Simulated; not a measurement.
Computed with an electronic-structure code, DFT PBE, scalar-relativistic, plane waves, PAW. All cells share a 420 eV cutoff and Γ-centred k meshes spaced about 0.3 Å⁻¹ or finer (0.25 for metals, 2π included). No spin polarisation in the final relaxations.

Temperature and zero-point effects are left out. All come from trial cells, and lower structures may exist.

**Question.** Order these relaxed structures of Yb2Sn3 by energy, lowest first, with the energy over the lowest of them.
A.

```cif
data_structure
_symmetry_space_group_name_H-M 'P4mm'
_symmetry_Int_Tables_number 99
_cell_length_a 4.4732
_cell_length_b 4.4732
_cell_length_c 7.9610
_cell_angle_alpha 90.000
_cell_angle_beta 90.000
_cell_angle_gamma 90.000
_cell_volume 159.29
loop_
_atom_site_label
_atom_site_type_symbol
_atom_site_symmetry_multiplicity
_atom_site_Wyckoff_symbol
_atom_site_fract_x
_atom_site_fract_y
_atom_site_fract_z
_atom_site_occupancy
Yb1 Yb 1 a 0.00000 0.00000 0.43599 1
Yb2 Yb 1 b 0.50000 0.50000 0.79744 1
Sn1 Sn 2 c 0.50000 0.00000 0.12912 1
Sn2 Sn 1 a 0.00000 0.00000 0.82566 1
```

B.

```cif
data_structure
_symmetry_space_group_name_H-M 'P6/mmm'
_symmetry_Int_Tables_number 191
_cell_length_a 6.4806
_cell_length_b 6.4806
_cell_length_c 8.0033
_cell_angle_alpha 90.000
_cell_angle_beta 90.000
_cell_angle_gamma 120.000
_cell_volume 291.09
loop_
_atom_site_label
_atom_site_type_symbol
_atom_site_symmetry_multiplicity
_atom_site_Wyckoff_symbol
_atom_site_fract_x
_atom_site_fract_y
_atom_site_fract_z
_atom_site_occupancy
Yb1 Yb 1 a 0.00000 0.00000 0.00000 1
Yb2 Yb 2 d 0.33333 0.66667 0.50000 1
Yb3 Yb 1 b 0.00000 0.00000 0.50000 1
Sn1 Sn 6 i 0.50000 0.00000 0.18414 1
```

C.

```cif
data_structure
_symmetry_space_group_name_H-M 'P-3m1'
_symmetry_Int_Tables_number 164
_cell_length_a 5.1771
_cell_length_b 5.1771
_cell_length_c 6.4339
_cell_angle_alpha 90.000
_cell_angle_beta 90.000
_cell_angle_gamma 120.000
_cell_volume 149.34
loop_
_atom_site_label
_atom_site_type_symbol
_atom_site_symmetry_multiplicity
_atom_site_Wyckoff_symbol
_atom_site_fract_x
_atom_site_fract_y
_atom_site_fract_z
_atom_site_occupancy
Yb1 Yb 2 d 0.33333 0.66667 0.84260 1
Sn1 Sn 1 a 0.00000 0.00000 0.00000 1
Sn2 Sn 2 d 0.33333 0.66667 0.36011 1
```

**Answer.** C (0 meV/atom), B (27 meV/atom), A (146 meV/atom). Forms: C P-3m1; B P6/mmm; A P4mm. Counting all near atoms (those within 1.25 times the shortest distance at each site; a plus sign parts nearer from farther groups; a slash parts the counts of unlike sites): C has Yb 11, Sn 11/6+6; B has Yb 6+6/12+2/20, Sn 9; A has Yb 5/8, Sn 9/10.

The 4f shell of Yb is treated without a Hubbard U. The P-3m1 cell has imaginary phonons, to 29i cm⁻¹ on its k mesh, which in a cell without a gap can be an artefact. Without a clear test, and held by symmetry: P6/mmm and P4mm. Some types were kept out of the candidates beforehand, so the set may lack a known form.

Cost: 6 of the runs behind this (PBE cell relaxation; inputs of 5 to 10 atoms) took 15 s to 2.3 min of wall time each (median 97 s), on one thread of Intel Xeon 6975P-C (Granite Rapids). Launch command: `dft run input.yaml --threads 1 --pin off --max-ram 2560MiB --backend cpu --events-out ev --progress --plain --runs-dir out`. The hosts were shared with other jobs. The program was a development build.
